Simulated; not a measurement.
Elastic constants of Ga₂SbP: input and output

Method: DFT PBE, scalar-relativistic, plane waves, PAW.

Launched with:
```bash
dft run input.yaml --threads 2 --pin off --max-ram 6144MiB --backend cpu --events-out ev --progress --plain --runs-dir out
```

Input (bare energies are in eV):
```yaml
crystal:
  lattice:
    - [2.0732094764, 1.1969680494, 6.8010761896]
    - [-2.0732094764, 1.1969680494, 6.8010761896]
    - [0.0, -2.3939360984, 6.8010761896]
  atoms:
    - { symbol: Ga, position: [0.007311929, 0.007311929, 0.007311929] }
    - { symbol: Ga, position: [0.4918774852, 0.4918774852, 0.4918774852] }
    - { symbol: Sb, position: [0.8755798932, 0.8755798932, 0.8755798932] }
    - { symbol: P, position: [0.3752307027, 0.3752307027, 0.3752307027] }
basis:
  ecutwfc: 420
kpoints:
  mp_grid: { grid: [12, 12, 12] }
hamiltonian:
  xc: pbe
scf:
  occupations: { method: fermi_dirac, width: 0.15 }
output:
  forces: true
  stress: true
  eigenvalues: true
elastic:
  mode: relaxed_ion
  amplitude: 0.005
  stencil: two_point
```

From the output:
```
--- Elastic constants: 3 strain directions × 2 members + reference (group order 6) ---
  dense FFT box of the reference and of every strained cell: 50×50×50
  strains applied: 11, 33, 23; error gains: componentwise 1.00 (the most a stress slope's error grows in a printed constant), spectral 1.41 (1 for all six strains in a standard setting)
  reference relaxed by the batch: 3 steps; max|allowed force component| 4.00e-4 eV/Å at the deck's positions, 3.02e-5 at the last accepted step, 3.02e-5 by the solve of record
  largest displacement 3.2e-5 Å; the constants are those of the deck's cell at these positions:
  atoms:
    - { symbol: Ga, position: [0.007313319237028064, 0.007313319237028064, 0.007313319237028063] }
    - { symbol: Ga, position: [0.49187716770457807, 0.49187716770457807, 0.491877167704578] }
    - { symbol: Sb, position: [0.8755804044797171, 0.8755804044797171, 0.875580404479717] }
    - { symbol: P, position: [0.3752291186786772, 0.3752291186786772, 0.37522911867867714] }
  C = ∂σ_k/∂η_j (tension-positive GPa; Voigt order 11 22 33 23 13 12):
       102.417     32.890     26.492     -8.500      0.000     -0.000
        32.890    102.417     26.492      8.500     -0.000     -0.000
        26.488     26.488    118.346      0.000      0.000     -0.000
        -8.498      8.498      0.000     31.567      0.000      0.000
         0.000     -0.000      0.000      0.000     31.567     -8.498
         0.000     -0.000      0.000      0.000     -8.500     34.763
  reference stress σ⁰ (GPa):      0.006      0.006      0.004     -0.000     -0.000     -0.000
  C* (energy form; C + prestress term) asymmetry max|C*_kj − C*_jk| = 5.646e-3 GPa — a small one proves nothing (zero by symmetry where the batch's group is 432, −43m or m−3m); a large one is finite-difference/SCF noise where every solve ...
  moduli (Voigt/Reuss/Hill, GPa): K = 54.99/54.92/54.95   G = 35.40/32.90/34.15   E = 84.87   ν = 0.243
  mechanically stable: yes (min eigenvalue of sym C = 24.52 GPa)
  strain η (Voigt 11):  stress-route row diagonal C_11 = 102.42 GPa, energy-path curvature d²(F+E_count+ΔE)/dδ²/Ω₀ = 102.44 GPa
         δ    σ_11 (GPa) F (eV) n_scf n_hpsi n_pw
    -5.000e-3      -0.5135      -14807.0679614       6  200471   1990   relax 5 steps, max|allowed force component| 1.53e-5 eV/Å
     5.000e-3       0.5107      -14807.0679424       6  198503   2012   relax 4 steps, max|allowed force component| 4.80e-6 eV/Å
  strain η (Voigt 33):  stress-route row diagonal C_33 = 118.35 GPa, energy-path curvature d²(F+E_count+ΔE)/dδ²/Ω₀ = 118.36 GPa
         δ    σ_33 (GPa) F (eV) n_scf n_hpsi n_pw
    -5.000e-3      -0.5961      -14807.0678272       6   80255   1989   relax 4 steps, max|allowed force component| 1.99e-5 eV/Å
     5.000e-3       0.5873      -14807.0678206       6   80577   2006   relax 3 steps, max|allowed force component| 2.31e-5 eV/Å
  strain η (Voigt 23):  stress-route row diagonal C_44 = 31.57 GPa, energy-path curvature d²(F+E_count+ΔE)/dδ²/Ω₀ = 31.57 GPa
         δ    σ_23 (GPa) F (eV) n_scf n_hpsi n_pw
    -5.000e-3      -0.1586      -14807.0685095       6  208542   2002   relax 6 steps, max|allowed force component| 5.11e-6 eV/Å
     5.000e-3       0.1571      -14807.0685118       5  196663   1999   relax 4 steps, max|allowed force component| 2.51e-5 eV/Å
```

The run took 31 min on 2 threads of Arm Neoverse V2, on a shared host, peak memory 1.5 GiB.

The cell was built by swapping an element in a database structure (itself possibly hypothetical) and relaxing; it need not be the stable form of this composition. In a metal, frequencies and elastic constants depend on the k mesh and the smearing, soft modes and shear constants most. Spin–orbit coupling is left out, which matters for heavy elements. A semilocal functional can close a gap that the real compound has.